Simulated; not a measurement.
# SbRu (CsCl type): the cost of one run

Computed with an electronic-structure code (DFT PBE, with the methods named in each step, unless a step's input says otherwise).

## Step 1: Starting point

The structure is cubic, space group Pm-3m (No. 221). Conventional cell: a = 3.276 Å, b = 3.276 Å, c = 3.276 Å, α = 90.00°, β = 90.00°, γ = 90.00°. Ru (site symmetry m-3m) is surrounded by 8 Sb at 2.84 Å. Sb (site symmetry m-3m) is surrounded by 8 Ru at 2.84 Å.

As a file:

```cif
data_structure
_symmetry_space_group_name_H-M 'P 1'
_symmetry_Int_Tables_number 1
_cell_length_a 3.2759
_cell_length_b 3.2759
_cell_length_c 3.2759
_cell_angle_alpha 90.000
_cell_angle_beta 90.000
_cell_angle_gamma 90.000
_cell_volume 35.16
loop_
_atom_site_label
_atom_site_type_symbol
_atom_site_fract_x
_atom_site_fract_y
_atom_site_fract_z
_atom_site_occupancy
Ru1 Ru 0.00000 0.00000 0.00000 1
Sb1 Sb 0.50000 0.50000 0.50000 1
```

Whether this phase is the stable one at these pressures isn't tested.

Atoms are numbered in the order of the input: Ru1, Sb2.

## Step 2: The reference volume, LAPW

input.yaml reads:

```yaml
crystal:
  lattice:
    - [3.2758885208, 0.0, 0.0]
    - [0.0, 3.2758885208, 0.0]
    - [0.0, 0.0, 3.2758885208]
  atoms:
    - { symbol: Ru, position: [0.0, 0.0, 0.0] }
    - { symbol: Sb, position: [0.5, 0.5, 0.5] }
kpoints:
  mp_grid: { grid: [12, 12, 12] }
  band_path:
    path:
      - [0.0, 0.0, 0.0]
      - [0.0, 0.5, 0.0]
      - [0.5, 0.5, 0.0]
      - [0.0, 0.0, 0.0]
      - [0.5, 0.5, 0.5]
      - [0.0, 0.5, 0.0]
      - [0.5, 0.5, 0.5]
      - [0.5, 0.5, 0.0]
    npoints: 14
scf:
  occupations: { method: fermi_dirac, width: 0.1 }
hamiltonian:
  xc: pbe
  pseudopotentials: { kind: all_electron, lapw: { basis_error: 0.001 } }
output:
  forces: true
  stress: true
  eigenvalues: true
  populations: true
  dos: { projected: true, de: 0.2, e_range: [-14, 8] }
```

Launch:

```
$ dft run input.yaml --threads 1 --pin off --max-ram 2048MiB --backend cpu --events-out ev --progress --plain --runs-dir out
```

Q: Estimate wall time and peak memory on 1 thread of Arm Neoverse N1, shared host.

About 56 s, with a peak of 0.45 GiB.
